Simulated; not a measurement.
## CuO under changes of volume

One of the cells (12.605 Å³/atom); the others are scaled copies at fixed shape and fractional positions:

```
CELL_PARAMETERS angstrom
3.28802 0.00000 0.00000
-1.64401 2.84751 0.00000
0.00000 0.00000 5.38502
ATOMIC_POSITIONS crystal
Cu 0.66667 0.33333 0.00000
Cu 0.33333 0.66667 0.50000
O 0.66667 0.33333 0.62520
O 0.33333 0.66667 0.12520
```

Measurements of this composition are mostly on another form, of space group No. 15.

| Property | Result |
| --- | --- |
| Program | unnamed code |
| Functional | PBE |
| Potentials or basis | built-in PAW |
| Cutoff | 420 eV (not typed: the program's choice for these potentials) |
| k mesh | 9 × 9 × 5 |
| Occupations | fermi-dirac, width 0.05 eV |
| Spin | no spin polarisation |

```tsv
volume (Å³/atom)	energy over the lowest point (meV/atom)	pressure (GPa)	largest force (eV/Å)
11.848	0.00	-2.5	0.102
12.100	6.07	-5.0	0.092
12.352	15.84	-7.2	0.083
12.605	28.81	-9.1	0.074
12.857	44.68	-10.8	0.067
13.109	?	?	?
13.361	83.74	-13.7	0.053
```

Problem. What does the run at 13.109 Å³/atom give?

Solution. Energy over the lowest point 63.11 meV/atom; pressure -12.4 GPa; largest force 0.059 eV/Å.

Worked out: A Birch-Murnaghan fit of order 3 (a polynomial in V^(-2/3)) to the other rows has its minimum at 11.61 Å³/atom, just outside them, with B0 = V·E''(V) = 134 GPa and B' = 4.4 at fixed shape and positions, which overstates the stiffness. It gives 63.07 meV/atom at 13.109 Å³/atom, against the run's 63.11, and -dE/dV = -12.4 GPa, against -12.4.

Energies are extrapolated to zero smearing.

Caveats: the run has no spin polarisation.

Time and hardware: 7 timed runs behind this (PBE single point; inputs of 4 atoms) took 2 to 2.8 s of wall time each (median 2.6 s), on 2 threads of Intel Xeon Platinum 8488C (Sapphire Rapids). Launch command: `dft run input.yaml --threads 2 --pin off --max-ram 5120MiB --backend cpu --events-out ev --progress --plain --runs-dir out`. The hosts were shared, and the program was a development build.
